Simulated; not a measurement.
The calculation used DFT PBE, scalar-relativistic, plane waves, PAW. All cells share a 420 eV cutoff and Γ-centred k meshes spaced at most about 0.3 Å⁻¹ (about 0.25 or finer for metals, 2π included). No spin polarisation.

Temperature and zero-point effects are left out.

Two forms of Hf₄ScN were relaxed alike.

A.

```yaml
crystal:
  lattice:
    - [0.00000, 4.46053, 4.46053]
    - [4.46053, 0.00000, 4.46053]
    - [4.46053, 4.46053, 0.00000]
  atoms:
    - { symbol: Hf, position: [0.10046, 0.63318, 0.63318] }
    - { symbol: Hf, position: [0.63318, 0.10046, 0.63318] }
    - { symbol: Hf, position: [0.63318, 0.63318, 0.10046] }
    - { symbol: Hf, position: [0.63318, 0.63318, 0.63318] }
    - { symbol: Sc, position: [0.00000, 0.00000, 0.00000] }
    - { symbol: N, position: [0.50000, 0.50000, 0.50000] }
```

B.

```yaml
crystal:
  lattice:
    - [-3.49844, 3.49844, 2.31929]
    - [3.49844, -3.49844, 2.31929]
    - [3.49844, 3.49844, -2.31929]
  atoms:
    - { symbol: Hf, position: [0.40077, 0.90077, 0.80155] }
    - { symbol: Hf, position: [0.90077, 0.09923, 0.50000] }
    - { symbol: Hf, position: [0.59923, 0.40077, 0.50000] }
    - { symbol: Hf, position: [0.09923, 0.59923, 0.19845] }
    - { symbol: Sc, position: [0.00000, 0.00000, 0.00000] }
    - { symbol: N, position: [0.50000, 0.50000, 0.00000] }
```

Problem. Which is lower in energy, and by how much?

Solution. B is lower, by 0.32 eV/atom. A has space group F-43m (No. 216), 29.6 Å³/atom and no gap on its mesh; B has space group I422 (No. 97), 18.9 Å³/atom and no gap. Counting Hf or Sc atoms around N (for each partner element, those within 1.25 times its shortest distance or 1.15 times the sum of covalent radii, where it is the nearest in units of that sum or under 1.3; a plus sign parts groups by distance over the sum of covalent radii), A has N 4 and B has N 2+8. The denser one is the lower, and pressure would at first widen the difference. Even the lower one lies +0.16 eV/atom against the reference forms of the elements (uncorrected), so neither is stable at this level. In A, around Hf lie 1 N at 2.06 Å, 3 Hf at 2.95 Å, 3 Hf at 3.36 Å and 3 Sc at 3.68 Å; Sc has 12 Hf at 3.68 Å; N has 4 Hf at 2.06 Å. In B, around Hf lie 2 N at 2.90 Å, 2 Sc at 2.90 Å, 7 Hf at 2.98–3.14 Å and 4 Hf at 3.76 Å; Sc has 2 N at 2.32 Å and 8 Hf at 2.90 Å; N is surrounded by 2 Sc at 2.32 Å and 8 Hf at 2.90 Å. Both come from invented guesses.

Spin–orbit coupling, which can matter for Hf, is left out. Cells relaxed within their symmetry can be saddle points.
